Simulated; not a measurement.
# LaMg (CsCl-type structure)

Computed with an electronic-structure code (plane waves, PAW, 420 eV cutoff): PBE, scalar-relativistic, no spin polarisation, 3×3×6 k-mesh, Gaussian smearing of 0.05 eV; PAW files: the program's generated set soft_2.

```yaml
crystal:
  lattice:
    - [7.93506, 0.00000, 0.00000]
    - [0.00000, 7.93506, 0.00000]
    - [0.00000, 0.00000, 3.96753]
  atoms:
    - { symbol: La, position: [0.00000, 0.00000, 0.00000] }
    - { symbol: Mg, position: [0.25000, 0.25000, 0.50000] }
    - { symbol: La, position: [0.00000, 0.50000, 0.00000] }
    - { symbol: Mg, position: [0.25000, 0.75000, 0.50000] }
    - { symbol: La, position: [0.50000, 0.00000, 0.00000] }
    - { symbol: Mg, position: [0.75000, 0.25000, 0.50000] }
    - { symbol: La, position: [0.50000, 0.50000, 0.00000] }
    - { symbol: Mg, position: [0.75000, 0.75000, 0.50000] }
```

The compound is reported in the structure type of the start.

The cell above (space group Pm-3m at a tolerance of 0.05 Å) comes from a relaxation within its symmetry on a finer mesh. All atoms were then moved at random (spread 0.15 Å) and the cell was relaxed without symmetry.

Task: What does it relax into?

Result: It returns: the energy ends 0.2 meV/atom under the undisturbed cell and space group Pm-3m is found again (tolerance 0.05 Å). The test covers only distortions that fit this cell.

No spin–orbit coupling, a notable omission for heavy elements. The k-mesh is coarse, so small energy differences aren't converged.

Wall time of the runs with 8 atoms in the input, where recorded: PBE single point, 7.8 s; PBE cell relaxation, 2 min. They ran on 2 threads of Arm Neoverse V2. Launch command: `dft run input.yaml --threads 2 --pin off --max-ram 2662MiB --backend cpu --events-out ev --progress --plain --runs-dir out`. The times give a sense of scale, and aren't a controlled comparison. The hosts were shared with other jobs. The program was a development build.
